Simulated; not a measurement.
RbAu: rattling a relaxed structure

The cell was relaxed from a distorted copy of a database structure.

Method: DFT PBE, scalar-relativistic, plane waves, PAW. Cutoff 420 eV; k points 8×8×10 on the computed 2-atom cell (Γ-centred); Gaussian smearing, width 0.02 eV; no spin polarisation.

The cell below (2 atoms, space group Pm-3m (No. 221)) is relaxed within its symmetry.

```cif
data_structure
_symmetry_space_group_name_H-M 'P 1'
_symmetry_Int_Tables_number 1
_cell_length_a 4.1949
_cell_length_b 4.1949
_cell_length_c 4.1917
_cell_angle_alpha 90.000
_cell_angle_beta 90.000
_cell_angle_gamma 90.000
_cell_volume 73.76
loop_
_atom_site_label
_atom_site_type_symbol
_atom_site_fract_x
_atom_site_fract_y
_atom_site_fract_z
_atom_site_occupancy
Rb1 Rb 0.50000 0.50000 0.50000 1
Au1 Au 0.00000 0.00000 0.00000 1
```

For the test a repeat of it with 4 atoms (edges 4.19, 4.19, 8.38 Å) was strained at random (σ = 1.5 % a component), the atoms were moved at random (σ = 0.10 Å), and all was relaxed again on a coarse 4×4×2 mesh (in the run’s order of axes) with 0.10 eV smearing, with no symmetry imposed.

These runs have no spin–orbit coupling, which can matter for Au.

Question: Is the structure stable against such a distortion?

Answer: It returns, within 1 meV/atom of the unmoved cell on that mesh and with the same symmetry when read at 0.1 Å (P1 at 0.01 Å, so small strains and shifts remain). No instability shows in this cell; modes of other wave vectors, which need another repeat, aren't tested.

Wall time of the runs, where recorded: PBE single point (4 atoms), 3.2 s; PBE cell relaxation (2 runs, 2 to 4 atoms), 28 to 38 s each. They ran on one thread of Arm Neoverse V2. Launch command: `dft run input.yaml --threads 1 --pin off --max-ram 2560MiB --backend cpu --events-out ev --progress --plain --runs-dir out`. This isn't a like-for-like benchmark. The hosts were shared, so the times are rough. The program was a development build.
